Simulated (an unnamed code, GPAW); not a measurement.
## A script for AsP (GLLB-SC)

These are simulated results from GPAW 26.7.0, not measurements. The cell was built from a prototype and was relaxed with r2SCAN in plane waves (unnamed code). It may be hypothetical. It is a single sheet, repeated along a and b, with vacuum along c. All runs are without spin polarisation.

The sheet's in-plane cell has a = 3.433 Å, b = 3.433 Å (γ = 120.0°), and its outermost atoms lie 1.30 Å apart along the normal. Around P lie 3 As at 2.37 Å; around As lie 3 P at 2.37 Å.

GLLB-SC is a model potential. Its fundamental gap is the Kohn-Sham gap plus a derivative discontinuity, which the script evaluates at the band edges among the listed k points. Its total energy isn't variational and serves nothing here.

run.py reads:

```python
import json
from ase import Atoms
from gpaw import GPAW, PW, FermiDirac

atoms = Atoms(['P', 'As'],
              cell=[[3.43349965, 0.0, 0.0], [-1.71674982, 2.97349792, 0.0], [0.0, 0.0, 26.28277349]],
              scaled_positions=[[0.333333333, 0.666666667, 0.322308597], [0.666666667, 0.333333333, 0.371734851]],
              pbc=True)
calc = GPAW(mode=PW(400), xc='GLLBSC', kpts={'size': (6, 6, 1), 'gamma': True},
            occupations=FermiDirac(0.02), maxiter=100, legacy_gpaw=True, txt='gpaw.txt')
atoms.calc = calc
res = {'energy': atoms.get_potential_energy(force_consistent=True)}
res['electrons'] = calc.get_number_of_electrons()
res['k'] = calc.get_ibz_k_points().tolist()
res['levels'] = [calc.get_eigenvalues(kpt=i).tolist() for i in range(len(res['k']))]
points = [[0.0, 0.0, 0.0], [0.5, 0.0, 0.0], [0.333333, 0.333333, 0.0], [0.0, 0.328125, 0.0], [0.3, 0.0, 0.0]]
bands = calc.fixed_density(kpts=points, symmetry='off', nbands=round(res['electrons']) // 2 + 6, convergence={'bands': -2}, txt='bands.txt')
res['points'] = [bands.get_eigenvalues(kpt=i).tolist() for i in range(len(points))]
homo, lumo = bands.get_homo_lumo()
potential = calc.hamiltonian.xc.response.calculate_discontinuity_potential(homo, lumo)
res['discontinuity'] = bands.hamiltonian.xc.response.calculate_discontinuity(potential)
json.dump(res, open('results.json', 'w'))
print('free energy (eV):', round(res['energy'], 5))
```

Command: `python run.py`.

The log gpaw.txt, trimmed of paths, versions and times, then the last line on the terminal. An iter line gives the energy in eV and the logarithms of the changes of orbitals (plane waves alone) and density (c: converged):

```
___ ___ ___ _ _ _
 |   |   |_  | | | |

 | | | | | . | | | |

 |__ |  _|___|_____|  26.7.0
 |___|_|

Input parameters:
  kpts: {gamma: True,
         size: (6, 6, 1)}
  maxiter: 100
  mode: {ecut: 400.0,
         name: pw}
  occupations: {fixmagmom: False,
                name: fermi-dirac,
                width: 0.02}
  xc: GLLBSC

System changes: positions, numbers, cell, pbc, initial_charges, initial_magmoms

Initialize ...

species:
  P:
    name:    Phosphorus
    Z:       15.0
    valence: 5
    core:    10
    charge:  0.0  # [|e|]
    compensation charges:
      type: gauss
      rc: 0.30  # [Å]
      lmax: 2
    cutoffs:
      filter: 1.69  # [Å]
      core: 1.81  # [Å]
    projectors
    | kind |    occ | energy [eV] | rcut [Å] |

    |------|--------|-------------|----------|

    |   3s |  2.000 |     -16.108 |    0.953 |

    |   3p |  3.000 |      -7.835 |    0.953 |

    |    s |        |      11.103 |    0.953 |

    |    p |        |      19.376 |    0.953 |

    |    d |        |       0.000 |    0.953 |

    Using partial waves for P as LCAO basis

  As:
    name:    Arsenic
    Z:       33.0
    valence: 5
    core:    28
    charge:  0.0  # [|e|]
    compensation charges:
      type: gauss
      rc: 0.33  # [Å]
      lmax: 2
    cutoffs:
      filter: 1.87  # [Å]
      core: 2.96  # [Å]
    projectors
    | kind |    occ | energy [eV] | rcut [Å] |

    |------|--------|-------------|----------|

    |   4s |  2.000 |     -16.478 |    1.058 |

    |   4p |  3.000 |      -7.456 |    1.058 |

    |    s |        |      10.734 |    1.058 |

    |    p |        |      19.755 |    1.058 |

    |    d |        |       0.000 |    1.058 |

    Using partial waves for As as LCAO basis

Reference energy: -70745.239991  # eV

Spin-paired calculation

Convergence criteria:
 Maximum [total energy] change in last 3 cyles: 0.0005 eV / valence electron
 Maximum integral of absolute [dens]ity change: 0.0001 electrons / valence electron
 Maximum integral of absolute [eigenst]ate change: 4e-08 eV^2 / valence electron
 Maximum number of scf [iter]ations: 100
 (Square brackets indicate name in SCF output, whereas a 'c' in
 the SCF output indicates the quantity has converged.)

Symmetries present (total): 1

  ( 1  0  0)
  ( 0  1  0)
  ( 0  0  1)

36 k-points: 6 x 6 x 1 Monkhorst-Pack grid + [1/12,1/12,0.000000]
20 k-points in the irreducible part of the Brillouin zone
       k-points in crystal coordinates                weights
   0:     0.00000000    0.00000000    0.00000000          1/36
   1:     0.00000000    0.16666667    0.00000000          2/36
   2:     0.00000000    0.33333333    0.00000000          2/36
   3:     0.00000000    0.50000000    0.00000000          1/36
   4:     0.16666667   -0.33333333    0.00000000          2/36
   5:     0.16666667   -0.16666667    0.00000000          2/36
   6:     0.16666667    0.00000000    0.00000000          2/36
   7:     0.16666667    0.16666667    0.00000000          2/36
   8:     0.16666667    0.33333333    0.00000000          2/36
   9:     0.16666667    0.50000000    0.00000000          2/36
          ...
  19:     0.50000000    0.50000000    0.00000000          1/36

Wave functions: Plane wave expansion
  Cutoff energy: 400.000 eV
  Number of coefficients (min, max): 4848, 4926
  Pulay-stress correction: 0.000000 eV/Ang^3 (de/decut=0.000000)
  Using FFTW library
  ScaLapack parameters: grid=1x1, blocksize=None
  Wavefunction extrapolation:
    Improved wavefunction reuse through dual PAW basis

Occupation numbers: Fermi-Dirac:
  width: 0.0200  # eV

Eigensolver
   Davidson(niter=2)

Densities:
  Coarse grid: 16*16*125 grid
  Fine grid: 32*32*250 grid
  Total Charge: 0.000000

Density mixing:
  Method: separate
  Backend: msr1
  Linear mixing parameter: 0.05
  old densities: 10
  Width of damping distribution: 1.1
  Damping of long wavelength oscillations: 20

Hamiltonian:
  XC and Coulomb potentials evaluated on a 32*32*250 grid
  Using the GLLBSC Exchange-Correlation functional
  External potential:
    NoExternalPotential

XC parameters: GLLBSC functional being used consists of
  -----------------------------------------------------------------------
  | Weight | Module     | Description                                   |

  -----------------------------------------------------------------------
  |  1.000 | SCREENING  | GGA_X_PBE_SOL with 2 nearest neighbor stencil |

  |  1.000 | RESPONSE   | eps=0.0500 eV                                 |

  |  1.000 | XC         | GGA_C_PBE_SOL with 2 nearest neighbor stencil |

  -----------------------------------------------------------------------

Total number of cores used: 1

Number of atoms: 2
Number of atomic orbitals: 8
Number of bands in calculation: 8
Number of valence electrons: 10
Bands to converge: occupied

... initialized

Initializing position-dependent things.

Density initialized from atomic densities
Creating initial wave functions:
  8 bands from LCAO basis set
Positions:
   0 P      0.000000    1.982332    8.471164    ( 0.0000,  0.0000,  0.0000)
   1 As     1.716750    0.991166    9.770223    ( 0.0000,  0.0000,  0.0000)

Unit cell:
           periodic     x           y           z      points  spacing
  1. axis:    yes    3.433500    0.000000    0.000000    16     0.1858
  2. axis:    yes   -1.716750    2.973498    0.000000    16     0.1858
  3. axis:    yes    0.000000    0.000000   26.282773   125     0.2103

  Lengths:   3.433500   3.433500  26.282773
  Angles:   90.000000  90.000000 120.000000

Effective grid spacing dv^(1/3) = 0.2032

iter:   1   -10.303863
iter:   2   -10.899687   -1.07  -1.00
iter:   3   -10.534448   -1.64  -0.92
iter:   4   -10.487979   -1.89  -1.34
iter:   5   -10.518331   -2.26  -1.22
iter:   6   -10.485920   -2.19  -1.14
iter:   7   -10.485691   -2.71  -1.50
iter:   8   -10.493609   -3.01  -1.48
iter:   9   -10.523719   -2.97  -1.68
iter:  10   -10.523833   -3.80  -2.43
iter:  11   -10.529747   -4.20  -2.67
iter:  12   -10.528825   -4.69  -3.36
iter:  13   -10.529325c  -5.08  -3.27
iter:  14   -10.528978c  -5.54  -3.92
iter:  15   -10.528983c  -5.93  -4.00
iter:  16   -10.529000c  -6.29  -4.61c
iter:  17   -10.529031c  -6.63  -4.83c
iter:  18   -10.529019c  -6.96  -4.90c
iter:  19   -10.529027c  -7.28  -4.77c
iter:  20   -10.529028c  -7.60c -5.29c

Converged after 20 iterations.

Energy contributions relative to reference atoms: (reference = -70745.239991)

Kinetic:        +35.517346
Potential:      -34.094774
External:        +0.000000
XC:             -12.121800
Entropy (-ST):   -0.000000
Local:           +0.170201
SIC:             +0.000000
--------------------------
Free energy:    -10.529028
Extrapolated:   -10.529028

GLLBSC response reference energy: -5.23984 eV (from HOMO)

Showing only first 2 kpts
 Kpt  Band  Eigenvalues  Occupancy
  0     3     -5.23976    2.00000
  0     4     -5.23975    2.00000
  0     5     -2.11232    0.00000
  0     6     -1.30428    0.00000

  1     3     -5.96071    2.00000
  1     4     -5.52096    2.00000
  1     5     -2.40575    0.00000
  1     6     -0.52843    0.00000

Fermi level: -4.82114

Gap: 2.007 eV
Transition (v -> c):
  (s=0, k=0, n=4, [0.00, 0.00, 0.00]) -> (s=0, k=10, n=5, [0.33, -0.33, 0.00])
Direct/indirect transitions are different
Direct gap: 2.527 eV
Transition at: (s=0, k=2, n=4, [0.00, 0.33, 0.00])

free energy (eV): -10.52903
```

The gap in the log is over the mesh alone; results.json adds the listed points. GLLB-SC gives a gap of 2.94 eV (2.008 eV Kohn-Sham over the listed points plus 0.933 eV discontinuity). On the same cell, plane-wave PBE (unnamed code, 12×12×1 k points and the special points) gives a gap of 1.90 eV and r2SCAN a gap of 2.20 eV; on shared hosts these took about 7.5 and 22 core-seconds on the 2-atom cell. Semilocal gaps usually lie below measured ones.

Spin-orbit coupling is left out.
